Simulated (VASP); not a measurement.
# AlP (Imm2) in VASP: notebook

The runs below take AlP through band structure, with PBE, HSE06, PBE0, LDA.

Everything below comes from runs of VASP 6.6.1. Logs are shortened: lines on timing, memory, paths and dates and some standing lists are left out, and cuts for length are marked.

## Step 1: Starting point

The structure is orthorhombic, space group Imm2 (No. 44). The conventional cell has a = 3.870 Å, b = 3.941 Å, c = 5.473 Å, α = 90.00°, β = 90.00°, γ = 90.00°. Al (site symmetry mm2) has 4 P at 2.37 to 2.40 Å as nearest neighbours. Around P (site symmetry mm2) lie 4 Al at 2.37 to 2.40 Å.

The cell was built by a generator and isn't the measured one.

## Step 2: Band structure, PBE

The input, INCAR:

```
PREC     = Accurate       # precision mode
ENCUT    = 520            # plane-wave cutoff, eV
EDIFF    = 1E-7           # SCF threshold, eV
ISMEAR   = 0              # smearing method
SIGMA    = 0.02           # smearing width, eV
LREAL    = False          # projectors in reciprocal space
LASPH    = True           # aspherical terms in the spheres
NELM     = 60             # most SCF steps
ALGO     = Fast           # electronic algorithm
ISIF     = 2              # what is computed and relaxed
LWAVE    = False          # write WAVECAR
LCHARG   = False          # write CHGCAR
GGA      = PE             # functional
KPAR     = 4
```

The input, KPOINTS:

```
Automatic mesh
0
Gamma
  6 5 6
```

The input, POSCAR:

```
AlP                                     
1.0
    3.8699723759      0.0000000000      0.0000000000
    0.0000000000      5.4729674200      0.0000000000
    0.0000000000      0.0000000000      3.9413283394
  Al              P             
     2     2
Direct
     1.0000000000000000    0.0000000000000000    0.0000000000000000
     0.5000000000000000    0.5000000000000000    0.5000000000000000
     0.0000000000000000    0.2500000000000000    0.5000000000000000
     0.5000000000000000    0.7500000000000000    1.0000000000000000
```

The input, KPOINTS_OPT:

```
path GXMGZRAZ,XR,MA
15
line-mode
reciprocal
 0.0000000000  0.0000000000  0.0000000000  G
 0.0000000000  0.0000000000 -0.5000000000  X

 0.0000000000  0.0000000000 -0.5000000000  X
-0.5000000000  0.0000000000 -0.5000000000  M

-0.5000000000  0.0000000000 -0.5000000000  M
 0.0000000000  0.0000000000  0.0000000000  G

 0.0000000000  0.0000000000  0.0000000000  G
 0.0000000000 -0.5000000000  0.0000000000  Z

 0.0000000000 -0.5000000000  0.0000000000  Z
 0.0000000000 -0.5000000000 -0.5000000000  R

 0.0000000000 -0.5000000000 -0.5000000000  R
-0.5000000000 -0.5000000000 -0.5000000000  A

-0.5000000000 -0.5000000000 -0.5000000000  A
 0.0000000000 -0.5000000000  0.0000000000  Z

 0.0000000000  0.0000000000 -0.5000000000  X
 0.0000000000 -0.5000000000 -0.5000000000  R

-0.5000000000  0.0000000000 -0.5000000000  M
-0.5000000000 -0.5000000000 -0.5000000000  A
```

Potentials or basis: VASP PAW PBE potentials, release 64 (Al, P).

The run is started by

```sh
> cat potpaw_PBE.64/Al/POTCAR potpaw_PBE.64/P/POTCAR > POTCAR
> mpirun -np 4 vasp_std > vasp.out
```

OUTCAR:

```text
PREC = Accurate
   ENCUT = 520
   EDIFF = 1E-7
   ISMEAR = 0
   LREAL = False
   LASPH = True
   NELM = 60
   ISIF = 2
   GGA = PE

 ion  position               nearest neighbor table
   1  0.000  0.000  0.000-   4 2.37   4 2.37   3 2.40   3 2.40
   2  0.500  0.500  0.500-   3 2.37   3 2.37   4 2.40   4 2.40
   3  0.000  0.250  0.500-   2 2.37   2 2.37   1 2.40   1 2.40
   4  0.500  0.750  0.000-   1 2.37   1 2.37   2 2.40   2 2.40

  LATTYP: Found a simple orthorhombic cell.
 ALAT       =     3.8699723759
 B/A-ratio  =     1.0184383651
 C/A-ratio  =     1.4142135624

  Lattice vectors:

 A1 = (  -3.8699723759,   0.0000000000,   0.0000000000)
 A2 = (   0.0000000000,   0.0000000000,   3.9413283394)
 A3 = (   0.0000000000,   5.4729674200,   0.0000000000)

Analysis of symmetry for initial positions (statically):
=====================================================================
 Subroutine PRICEL returns following result:

  LATTYP: Found a body centered orthorhombic cell.
 ALAT       =     3.8699723759
 B/A-ratio  =     1.0184383651
 C/A-ratio  =     1.4142135624

  Lattice vectors:

 A1 = (   1.9349861880,   2.7364837100,   1.9706641697)
 A2 = (  -1.9349861880,   2.7364837100,  -1.9706641697)
 A3 = (  -1.9349861879,  -2.7364837100,   1.9706641697)

   2 primitive cells build up your supercell.

 Routine SETGRP: Setting up the symmetry group for a
 simple orthorhombic supercell.

 Subroutine GETGRP returns: Found  4 space group operations
 (whereof  4 operations were pure point group operations)
 out of a pool of  8 trial point group operations.

The static configuration has the point symmetry C_2v.

Analysis of symmetry for dynamics (positions and initial velocities):
=====================================================================
 Subroutine PRICEL returns following result:

  LATTYP: Found a body centered orthorhombic cell.
 ALAT       =     3.8699723759
 B/A-ratio  =     1.0184383651
 C/A-ratio  =     1.4142135624

  Lattice vectors:

 A1 = (   1.9349861880,   2.7364837100,   1.9706641697)
 A2 = (  -1.9349861880,   2.7364837100,  -1.9706641697)
 A3 = (  -1.9349861879,  -2.7364837100,   1.9706641697)

   2 primitive cells build up your supercell.

 Routine SETGRP: Setting up the symmetry group for a
 simple orthorhombic supercell.

 Subroutine GETGRP returns: Found  4 space group operations
 (whereof  4 operations were pure point group operations)
 out of a pool of  8 trial point group operations.

The dynamic configuration has the point symmetry C_2v.

 Subroutine INISYM returns: Found  4 space group operations
 (whereof  4 operations are pure point group operations),
 and found     2 'primitive' translations

----------------------------------------------------------------------------------------

                                     Primitive cell

  volume of cell :      41.7391

  direct lattice vectors                    reciprocal lattice vectors
     1.934986188  2.736483710  1.970664170     0.000000000  0.182716235  0.253721566
    -1.934986188  2.736483710 -1.970664170    -0.258399777  0.182716235  0.000000000
    -1.934986188 -2.736483710  1.970664170    -0.258399777  0.000000000  0.253721566

  length of vectors
     3.887934145  3.887934145  3.887934145     0.312665725  0.316473802  0.362139584

  position of ions in fractional coordinates (direct lattice)
     0.000000000  0.000000000  0.000000000
     0.750000000  0.250000000  0.500000000

  ion indices of the primitive-cell ions
   primitive index   ion index
                 1           1
                 2           3

----------------------------------------------------------------------------------------

 KPOINTS: Automatic mesh

Automatic generation of k-mesh.
 Grid dimensions read from file:
 generate k-points for:    6    5    6

 Generating k-lattice:

  Cartesian coordinates                     Fractional coordinates (reciprocal lattice)
     0.043066630  0.000000000  0.000000000     0.166666667  0.000000000  0.000000000
     0.000000000  0.036543247  0.000000000     0.000000000  0.200000000  0.000000000
     0.000000000  0.000000000  0.042286928     0.000000000  0.000000000  0.166666667

  Length of vectors
     0.043066630  0.036543247  0.042286928

  Shift w.r.t. Gamma in fractional coordinates (k-lattice)
     0.000000000  0.000000000  0.000000000

 Subroutine IBZKPT returns following result:
 ===========================================

 Found     48 irreducible k-points:

 Following reciprocal coordinates:
            Coordinates               Weight
  0.000000  0.000000  0.000000      1.000000
  0.166667  0.000000  0.000000      2.000000
  0.333333  0.000000  0.000000      2.000000
  0.500000  0.000000  0.000000      1.000000
  0.000000  0.200000  0.000000      2.000000
  0.166667  0.200000  0.000000      4.000000
[... 16 lines left out ...]
  0.333333  0.400000  0.166667      8.000000
  0.500000  0.400000  0.166667      4.000000
 [... further k-points ...]
   k-points           NKPTS =     48   k-points in BZ     NKDIM =     48   number of bands    NBANDS=     12
   number of dos      NEDOS =    301   number of ions     NIONS =      4
   total plane-waves  NPLWV =  37800
   dimension x,y,z NGX =    30 NGY =   42 NGZ =   30
   dimension x,y,z NGXF=    60 NGYF=   84 NGZF=   60
   ions per type =               2   2
   NGX,Y,Z   is equivalent  to a cutoff of  12.89, 12.76, 12.65 a.u.
   NGXF,Y,Z  is equivalent  to a cutoff of  25.77, 25.52, 25.31 a.u.
 SYSTEM =  unknown system
   PREC   = accura    normal or accurate (medium, high low for compatibility)
   ISTART =      0    job   : 0-new  1-cont  2-samecut
   ICHARG =      2    charge: 1-file 2-atom 10-const
   ISPIN  =      1    spin polarized calculation?
   LNONCOLLINEAR =      F non collinear calculations
   LSORBIT =      F    spin-orbit coupling
   LASPH  =      T    aspherical Exc in radial PAW
   ENCUT  =  520.0 eV  38.22 Ry    6.18 a.u.   7.20 10.18  7.33*2*pi/ulx,y,z
   NELM   =     60;   NELMIN=  2; NELMDL= -5     # of ELM steps
   EDIFF  = 0.1E-06   stopping-criterion for ELM
   LREAL  =      F    real-space projection
   EDIFFG = 0.1E-05   stopping-criterion for IOM
   NSW    =      0    number of steps for IOM
   IBRION =     -1    ionic relax: 0-MD 1-quasi-New 2-CG
   NFREE  =      0    steps in history (QN), initial steepest desc. (CG)
   ISIF   =      2    stress and relaxation
   ISYM   =      2    0-nonsym 1-usesym 2-fastsym
   POTIM  = 0.5000    time-step for ionic-motion
   TEBEG  =    0.0;   TEEND  =   0.0 temperature during run
   PSTRESS=    0.0 pullay stress
   NELECT =      16.0000    total number of electrons
   NUPDOWN=      -1.0000    fix difference up-down
   EMIN   =  10.00;   EMAX   =-10.00  energy-range for DOS
   EFERMI =   0.00;   METHOD = LEGACY
   ISMEAR =     0;   SIGMA  =   0.02  broadening in eV -4-tet -1-fermi 0-gaus
   EFERMI_NEDOS =   21; number of points for ismear=-14 and -15
   IALGO  =     68    algorithm
   IMIX   =      4    mixing-type and parameters
     AMIX     =   0.40;   BMIX     =  1.00
     AMIX_MAG =   1.60;   BMIX_MAG =  1.00
  volume/ion in A,a.u.               =      20.87       140.83
  Fermi-wavevector in a.u.,A,eV,Ry     =   0.943895  1.783703 12.121946  0.890938
  Thomas-Fermi vector in A             =   2.071647
   LORBIT       =      0    0 simple, 1 ext, 2 COOP (PROOUT), +10 PAW based schemes
   GGA     = PE    functional components
   LHFCALC =     F    Hartree Fock is set to
   AEXX    =    0.0000 exact exchange contribution
   IVDW    =     0    specifies the selected vdW correction
   LEPSILON=     F    determine dielectric tensor
   LRPA    =     F    only Hartree local field effects (RPA)
 non-spin polarized calculation
 RMM-DIIS sequential band-by-band and
 Gauss-broadening in eV      SIGMA  =   0.02
  energy-cutoff  :      520.00
  volume of cell :       83.48
 maximum number of plane-waves:      2267
 NGX is ok and might be reduce to    30
   NGX = 15   NGY = 21   NGZ = 15

 number of electron      16.0000004 magnetization

 Free energy of the ion-electron system (eV)
  ---------------------------------------------------
  ext. energy  EPLUGINS =         0.00000000
  ---------------------------------------------------
  free energy    TOTEN  =       -20.74206033 eV

  energy without entropy =      -20.74206033  energy(sigma->0) =      -20.74206033

 E-fermi :   4.5059     XC(G=0):  -9.1101

 val. band max:        4.3774781622   @ k =   0.0000   0.0000   0.0000
 cond. band min:       5.9376810270   @ k =   0.0000   0.0000   0.0000
 fundamental gap:      1.5602028648
 Fermi energy:         4.5058945163

 k-point     1 :       0.0000    0.0000    0.0000
  band No.  band energies     occupation
      1      -7.0107      2.00000
      2      -4.7358      2.00000
      3      -0.8305      2.00000
      4       2.1764      2.00000
      5       2.3448      2.00000
      6       4.3076      2.00000
      7       4.3692      2.00000
      8       4.3775      2.00000
      9       5.9377      0.00000
     10       6.7847      0.00000
     11       7.4226      0.00000
     12       8.7702      0.00000

 k-point     2 :       0.1667    0.0000    0.0000
  band No.  band energies     occupation
      1      -6.8084      2.00000
      2      -4.7217      2.00000
      3      -0.6931      2.00000
      4       1.4886      2.00000
      5       2.3464      2.00000
      6       3.1124      2.00000
      7       3.9283      2.00000
      8       4.2543      2.00000
      9       6.3712      0.00000
     10       8.0482      0.00000
     11       8.1600      0.00000
     12       8.9525      0.00000
[... 301 lines left out ...]
 k-point    23 :       0.3333    0.4000    0.1667
  band No.  band energies     occupation
      1      -5.6547      2.00000
      2      -5.2589      2.00000
      3      -0.5210      2.00000
      4      -0.0605      2.00000
      5       1.8373      2.00000
      6       2.4485      2.00000
      7       3.3030      2.00000
      8       3.6049      2.00000
      9       7.9812      0.00000
     10       8.1634      0.00000
     11       9.0519      0.00000
     12       9.1921      0.00000

 k-point    24 :       0.5000    0.4000    0.1667
  band No.  band energies     occupation
      1      -5.2322      2.00000
      2      -5.2322      2.00000
      3      -0.8428      2.00000
      4      -0.8428      2.00000
      5       2.4524      2.00000
      6       2.4524      2.00000
      7       3.2413      2.00000
      8       3.2413      2.00000
      9       7.7572      0.00000
     10       7.7572      0.00000
     11       9.0307      0.00000
     12       9.0307      0.00000

 [... further k-points ...]
[... 5 lines left out ...]
  --------------------------------------------------------------------------------------
  -------------------------------------------------------------------------------------
  Total        0.7190000      0.1685550     -0.8811496      0.0000000      0.0000000      0.0000000
  in kB       13.7995891      3.2350338    -16.9116856      0.0000000      0.0000000      0.0000000
  external PRESSURE =       0.0409791 kB  Pullay stress =       0.0000000 kB

 VOLUME and BASIS-vectors are now :
 -----------------------------------------------------------------------------
  energy-cutoff  :      520.00
  volume of cell :       83.48
      direct lattice vectors                 reciprocal lattice vectors
     3.869972376  0.000000000  0.000000000     0.258399777  0.000000000  0.000000000
     0.000000000  5.472967420  0.000000000     0.000000000  0.182716235  0.000000000
     0.000000000  0.000000000  3.941328339     0.000000000  0.000000000  0.253721566

 POSITION                                       TOTAL-FORCE (eV/Angst)
 -----------------------------------------------------------------------------------
      0.00000      0.00000      0.00000         0.000000      0.139307      0.000000
      1.93499      2.73648      1.97066         0.000000      0.139307      0.000000
      0.00000      1.36824      1.97066         0.000000     -0.139307      0.000000
      1.93499      4.10473      0.00000         0.000000     -0.139307     -0.000000
 -----------------------------------------------------------------------------------
    total drift:                                0.000000     -0.000612      0.000000

  FREE ENERGIE OF THE ION-ELECTRON SYSTEM (eV)
  ---------------------------------------------------
  free  energy   TOTEN  =       -20.7420603282 eV

  energy  without entropy=      -20.7420603282  energy(sigma->0) =      -20.74206033
```

Wall time 15 s (4 MPI ranks of Intel Xeon 6975P-C (Granite Rapids), shared host); peak memory 0.23 GiB.

Results:

```
Free energy             : -20.7421 eV
Pressure                : 0.0 GPa
Largest force           : 0.139 eV/Å
Band gap on the k mesh  : 1.56 eV
Band gap along the path : 1.56 eV
```

Forces in eV/Å, atoms in the order of the input:
```
Al   0.000  0.139  0.000
Al   0.000  0.139  0.000
P    0.000 -0.139  0.000
P    0.000 -0.139  0.000
```

Stress tensor (GPa, compression positive):
```
 1.38  0.00  0.00
 0.00  0.32  0.00
 0.00  0.00 -1.69
```

Levels at the corners of the path, in eV from the valence-band top:
| point | band 4 | band 5 | band 6 | band 7 | band 8 | band 9 | band 10 | band 11 | band 12 |
| --- | --- | --- | --- | --- | --- | --- | --- | --- | --- |
| Γ | -2.20 | -2.03 | -0.07 | -0.01 | 0.00 | 1.56 | 2.41 | 3.05 | 4.38 |
| X | -4.27 | -2.77 | -2.77 | -0.85 | -0.85 | 3.73 | 3.73 | 6.11 | 6.18 |
| X | -4.27 | -2.77 | -2.77 | -0.85 | -0.85 | 3.73 | 3.73 | 6.11 | 6.12 |
| M | -5.27 | -2.06 | -2.06 | -2.05 | -2.05 | 1.62 | 1.62 | 2.48 | 2.48 |
| M | -5.27 | -2.06 | -2.06 | -2.05 | -2.05 | 1.62 | 1.62 | 2.48 | 2.48 |
| Γ | -2.20 | -2.03 | -0.07 | -0.01 | 0.00 | 1.56 | 2.41 | 3.05 | 4.38 |
| Γ | -2.20 | -2.03 | -0.07 | -0.01 | 0.00 | 1.56 | 2.41 | 3.05 | 4.38 |
| Z | -2.87 | -1.38 | -1.38 | -1.24 | -1.24 | 2.80 | 2.80 | 4.03 | 4.03 |
| Z | -2.87 | -1.38 | -1.38 | -1.24 | -1.24 | 2.80 | 2.80 | 4.03 | 4.03 |
| R | -5.44 | -0.77 | -0.77 | -0.71 | -0.71 | 2.77 | 2.77 | 4.79 | 4.79 |
| R | -5.44 | -0.77 | -0.77 | -0.71 | -0.71 | 2.77 | 2.77 | 4.79 | 4.79 |
| A | -4.89 | -3.10 | -3.10 | -2.76 | -2.76 | 4.35 | 4.35 | 5.85 | 5.85 |
| A | -4.89 | -3.10 | -3.10 | -2.76 | -2.76 | 4.35 | 4.35 | 5.85 | 5.85 |
| Z | -2.87 | -1.38 | -1.38 | -1.24 | -1.24 | 2.80 | 2.80 | 4.03 | 4.03 |
| X | -4.27 | -2.77 | -2.77 | -0.85 | -0.85 | 3.73 | 3.73 | 6.11 | 6.11 |
| R | -5.44 | -0.77 | -0.77 | -0.71 | -0.71 | 2.77 | 2.77 | 4.79 | 4.79 |
| M | -5.27 | -2.06 | -2.06 | -2.05 | -2.05 | 1.62 | 1.62 | 2.48 | 2.48 |
| A | -4.89 | -3.10 | -3.10 | -2.76 | -2.76 | 4.35 | 4.35 | 5.85 | 5.85 |

## Step 3: Band structure, PBE, non-collinear spin, zero start, spin-orbit coupling

INCAR, as its differences from that of step 2:

```diff
@@ -12,2 +12,6 @@
 LCHARG   = False          # write CHGCAR
+MAGMOM   = 0 0 0 0 0 0 0 0 0 0 0 0 # initial moments
+LORBIT   = 11             # projections on sites
+LSORBIT  = True           # spin-orbit coupling
+GGA_COMPAT= False        
 GGA      = PE             # functional
```

KPOINTS is that of step 2.

POSCAR is that of step 2.

KPOINTS_OPT is that of step 2.

Potentials or basis: VASP PAW PBE potentials, release 64 (Al, P).

The run is started by

```sh
> cat potpaw_PBE.64/Al/POTCAR potpaw_PBE.64/P/POTCAR > POTCAR
> mpirun -np 4 vasp_ncl > vasp.out
```

It took 1.7 min on 4 MPI ranks of Intel Xeon 6975P-C (Granite Rapids), shared host; peak memory 0.57 GiB.

Results (log left out):

```yaml
Free_energy: -20.7430 eV
Pressure: 0.0 GPa
Largest_force: 0.139 eV/Å
Net_moment: 0.00 μB per cell
Valence_electrons_inside_the_program's_atomic_spheres: Al 0.77; P 2.59
```

Forces on the atoms (eV/Å):
```
Al   0.000  0.139  0.000
Al   0.000  0.139  0.000
P    0.000 -0.139  0.000
P    0.000 -0.139  0.000
```

Stress tensor (GPa, compression positive):
```
 1.36  0.00  0.00
 0.00  0.31  0.00
 0.00  0.00 -1.71
```

Moments on the atoms (μB; x, y, z):
```
Al  0.00 0.00 0.00
Al  0.00 0.00 0.00
P   0.00 0.00 0.00
P   0.00 0.00 0.00
```

(Part 1 of 2 ends here.)
